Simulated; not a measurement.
AgAu:

```
Ag Au
1.0
     2.91800    0.00000    0.00000
     0.00000    2.91800    0.00000
     0.00000    0.00000    4.18952
Ag Au
1 1
Direct
  0.00000 0.00000 0.00000
  0.50000 0.50000 0.50000
```

The cell was built by a generator and needn't be a form met in nature.

```yaml
Program: an electronic-structure code
Task: relaxation of cell and atoms
Functional: HSEsol
Potentials_or_basis: built-in PAW
Cutoff: "420 eV (not typed: the program's choice for these potentials)"
k_mesh: 5 × 5 × 3
Occupations: fermi-dirac, width 0.05 eV
Spin: no spin polarisation
```

At the start: volume 17.84 Å³/atom.

Task: How do energy, volume and symmetry change on relaxing?

Result: It ends after 5 steps and the volume is 16.86 Å³/atom (-5.5 %); space group P4/mmm (No. 123, to 0.05 Å).

The path:
| step | energy change (eV) | largest force (eV/Å) | volume (Å³) |
| --- | --- | --- | --- |
| 1 | 0.0000 | 0.0000 | 35.67 |
| 2 | -0.0418 | 0.0000 | 34.07 |
| 3 | -0.0435 | 0.0000 | 33.74 |
| 4 | -0.0435 | 0.0000 | 33.73 |
| 5 | -0.0418 | 0.0000 | 33.73 |

Final structure:
```cif
data_structure
_symmetry_space_group_name_H-M 'P 1'
_symmetry_Int_Tables_number 1
_cell_length_a 2.8680
_cell_length_b 2.8680
_cell_length_c 4.1004
_cell_angle_alpha 90.000
_cell_angle_beta 90.000
_cell_angle_gamma 90.000
_cell_volume 33.73
loop_
_atom_site_label
_atom_site_type_symbol
_atom_site_fract_x
_atom_site_fract_y
_atom_site_fract_z
_atom_site_occupancy
Ag1 Ag 0.00000 0.00000 0.00000 1
Au1 Au 0.50000 0.50000 0.50000 1
```

Caveat: the k mesh is coarse (spacing up to 0.50 Å⁻¹), so the values aren't converged, least of all with exact exchange; the plane-wave basis is chosen anew once the cell has moved, so the energies of steps on either side of that aren't comparable; the PAW data sets come from PBE, with cores solved anew for the run's functional, which leaves a small shift of forces and pressure.

Time and hardware: a run of the HSEsol cell relaxation behind this (2 atoms in its input) took 42 s (wall time) on 2 threads of Arm Neoverse V2, with a peak memory of 0.75 GiB. The command was `dft run input.yaml --threads 2 --pin off --max-ram 5632MiB --backend cpu --events-out ev --progress --plain --runs-dir out`. The host was shared, so the time is rough. The program was a development build.
